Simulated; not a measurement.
# Two structure types in competition: BiF3 (D0_3) and Cu3Au (L1_2)

Method: DFT PBE, scalar-relativistic, plane waves, PAW. All cells share a 420 eV cutoff and Γ-centred k meshes spaced at most about 0.3 Å⁻¹ (about 0.25 or finer for metals, 2π included). No spin polarisation.

Energies over the elements count from the elements' standard structures at the same level (H₂ as a molecule), with no fitted energy shifts. The references include grey tin.

All energies are static (0 K, no zero-point motion). Each compound was relaxed in the BiF3 (D0_3) type (Fm-3m, coordination in Ga3H: H 8+6 from 2.7 Å) and in the Cu3Au (L1_2) type (Pm-3m, H 12 from 2.8 Å), counting Ga atoms around H. ΔX is the difference between the highest and lowest Pauling electronegativity, and the ratio divides the covalent radius of the least electronegative element by that of the most electronegative one. No cell has a gap on its mesh.

| compound | source (BiF3 (D0_3) / Cu3Au (L1_2)) | ΔX | radius ratio | ΔE_f BiF3 (D0_3) (eV/atom) | V BiF3 (D0_3) (Å³/atom) | V Cu3Au (L1_2) (Å³/atom) | E(Cu3Au (L1_2)) − E(BiF3 (D0_3)) (meV/atom) |
| --- | --- | --- | --- | --- | --- | --- | --- |
| Sn3H | invented / invented | 0.24 | 4.48 | 0.43 | 23.1 | 23.1 | 75 |
| Ga3H | invented / invented | 0.39 | 3.94 | 0.36 | 15.4 | 15.7 | 47 |
| Al3H | invented / invented | 0.59 | 3.90 | 0.42 | 14.7 | 14.8 | 67 |
| Ca3H | ? | 1.20 | 5.68 | 0.56 | 35.7 | 34.3 | ? |
| Na3H | invented / invented | 1.27 | 5.35 | 0.36 | 26.8 | 26.3 | -103 |

**Question.** Fit the last column against ΔX and estimate it for Ca3H. Which type does it prefer?

**Answer.** Over the 4 rows the mean ΔX is 0.6225 and the mean difference is 21.5 meV/atom. The sums of products of deviations are S_xx = 0.6207 and S_xy = -108.5, so the slope is -108.5/0.6207 = -174.8 (r = -0.95, rms misfit 23 meV/atom). At 1.20 the line gives 21.5 + (-174.8) × (1.20 − 0.6225) = -79 meV/atom. The computed value is -70 meV/atom, so the line is off by -9 meV/atom, less than the largest miss among the fitted rows (40 meV/atom). Series like this were kept mostly where the rows, the open one included, follow a line; many others don't. Of the two, Ca3H is lower in the Cu3Au (L1_2) type. The slope rests largely on Na3H: without it the other fitted rows give r = 0.21 in size. Its cells: invented / invented. The BiF3 (D0_3) type is lower in Sn3H, Ga3H and Al3H. The Cu3Au (L1_2) type is lower in Ca3H and Na3H. Among the forms computed, another lies lower than both in Sn3H (P-6m2, 4 atoms, invented, 131 meV/atom below the better), Ga3H (P6_3/mmc, 8 atoms, invented, 89 meV/atom below the better), Al3H (Pmmn, 8 atoms, invented, 255 meV/atom below the better) and Ca3H (P6_3/mmc, 8 atoms, invented, 401 meV/atom below the better). The column was chosen because the rows follow it; it is a trend within the family, not a law.

With hydrogen, zero-point motion can shift formation energies by some tens of meV/atom. A cell with a positive formation energy lies above its elements, though another form of the compound may be stable. Cells held in a type by symmetry can be saddle points.

In counts of neighbours, a plus sign parts nearer from farther groups; the shortest distance is added where it exceeds 1.18 times the sum of covalent radii. Some candidate types were left out of the draw beforehand, so a known form may be missing.
